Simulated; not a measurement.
# BaS3: single run

The command:

```bash
dft run input.yaml --threads 1 --pin off --max-ram 2560MiB --backend cpu --events-out ev --progress --plain --runs-dir out
```

input.yaml:

```yaml
crystal:
  lattice:
    - [7.16510096, 0.19178934, 0.05966633]
    - [0.19178934, 7.22349928, 0.07449621]
    - [0.03482786, 0.04348351, 4.20577837]
  atoms:
    - { symbol: Ba, position: [0.989834, 0.993198, 0.046209] }
    - { symbol: Ba, position: [0.509576, 0.506781, 0.022728] }
    - { symbol: S, position: [0.199548, 0.688907, 0.485025] }
    - { symbol: S, position: [0.680721, 0.832186, 0.54877] }
    - { symbol: S, position: [0.798998, 0.305977, 0.502016] }
    - { symbol: S, position: [0.317482, 0.1904, 0.510705] }
    - { symbol: S, position: [0.030493, 0.482277, 0.258591] }
    - { symbol: S, position: [0.484718, 0.99099, 0.832243] }
kpoints:
  mp_grid: { grid: [3, 3, 4], shift: [0.5, 0.5, 0.5] }
magnetization:
  spin_polarized: false
scf:
  occupations: { method: fermi_dirac, width: 0.0971 }
  mixing: { preconditioner: resta }
hamiltonian:
  pseudopotentials: { kind: paw }
  xc: r2scan
basis:
  ecutwfc: 500
output:
  forces: true
  stress: true
  eigenvalues: true
  write_density: true
  write_potential: true
  elf: true
  volumetric_format: npy
```

Origin of the cell: a known structure type with other elements, at an estimated volume, so it need not be a known compound.

Output (shortened):

```
SCF iter   1: F=—  HF=-17372.901057 eV  Δρ=6.02e-3  dr2=9.51e-2  dr2_τ=4.78e-2
SCF iter   2: F=—  HF=-17372.987173 eV  Δρ=3.24e-3  dr2=2.34e-2  dr2_τ=6.72e-4  defer=6
SCF iter   3: F=—  HF=-17372.982011 eV  Δρ=6.09e-4  dr2=1.20e-3  dr2_τ=8.88e-5  defer=6
SCF iter   4: F=—  HF=-17372.982060 eV  Δρ=2.27e-4  dr2=1.95e-4  dr2_τ=1.54e-5  defer=6
SCF iter   5: F=—  HF=-17372.982068 eV  Δρ=7.25e-5  dr2=1.63e-5  dr2_τ=1.08e-6  defer=6
SCF iter   6: F=—  HF=-17372.982214 eV  Δρ=2.43e-5  dr2=2.59e-6  dr2_τ=1.92e-7  defer=6
SCF iter   7: F=—  HF=-17372.982214 eV  Δρ=7.49e-6  dr2=1.99e-7  dr2_τ=1.53e-8  defer=6
SCF iter   8: F=-17372.982214 eV  HF=-17372.982214 eV  Δρ=2.29e-6  dr2=2.30e-8  dr2_τ=1.28e-9
SCF 1 converged in 8 iterations: F = -17372.982214 eV  dr2 = 2.30e-8
SCF converged after 8 iterations
Free energy (F): -17372.982214 eV
Harris-Foulkes:  -17372.982214 eV  (|F-HF|=7.26e-9)
Internal energy: -17372.976165 eV  (E = F + TS)
E sigma→0 (E₀):  -17372.979189 eV
Entropy (-TS):   -0.006049 eV (-0.756 meV/atom)
Fermi energy:    6.112730 eV
--- Per-component energies (eV) ---
  E_band       = -164.512435
  E_kinetic    = 964.210750
  E_local      = -1267.333068  (includes V_loc(G=0)·N_el)
  E_nonlocal   = 281.325912
  E_hartree    = 386.490604
  E_xc         = -860.399422
  E_vxc        = -856.953820  (∫ρ·V_xc dr)
  E_paw        = -14159.037622  (= ΣΔE_a)
  E_vpaw       = -100.248180  (= ΣTr[D̂ρ^β])
  E_aug_tail   = 0.000004  (compensation charges beyond the density's cutoff)
  E_vtau       = 41.504260  (kinetic-family band-sum trace: ∫τ·v_τ [+ j·A + Jᵃ·Aᵃ] dr)
  E_ewald      = -2717.715555
  E_core_change = -0.517769  (= ΣΔE_core)
  E_smearing   = -0.006049  (= −TS)
  Σ components = -17372.982214   (vs F -17372.982214, Δ=0.00e0)
--- Forces (eV/Å), atoms counted from 1 ---
  atom   1  Ba     0.098438     0.146780    -0.339838
  atom   2  Ba     0.025990    -0.166441    -0.214477
  atom   3  S     -1.139087    -1.123795    -0.093706
  atom   4  S     -0.382737    -0.081123     0.579473
  atom   5  S      1.511775     1.063425    -0.406798
  atom   6  S      0.410042    -0.936308     1.248351
  atom   7  S     -0.596814     0.400914     0.694143
  atom   8  S      0.072390     0.696536    -1.467131
  max |Σ_I F_I| component: 1.66e-5 eV/Å
--- Stress (GPa, compression-positive) ---
       -5.295690      -2.904378      -0.281889
       -2.904378      -5.151230       0.249754
       -0.281889       0.249754      -2.473887
  P = ⅓ Tr σ = -4.3069 GPa (-43.069 kbar)
```

It ran for 23 s on 1 thread of Intel(R) Xeon(R) 6975P-C (Granite Rapids), with other jobs on the host, peak memory 0.84 GiB, from the program's own first density.
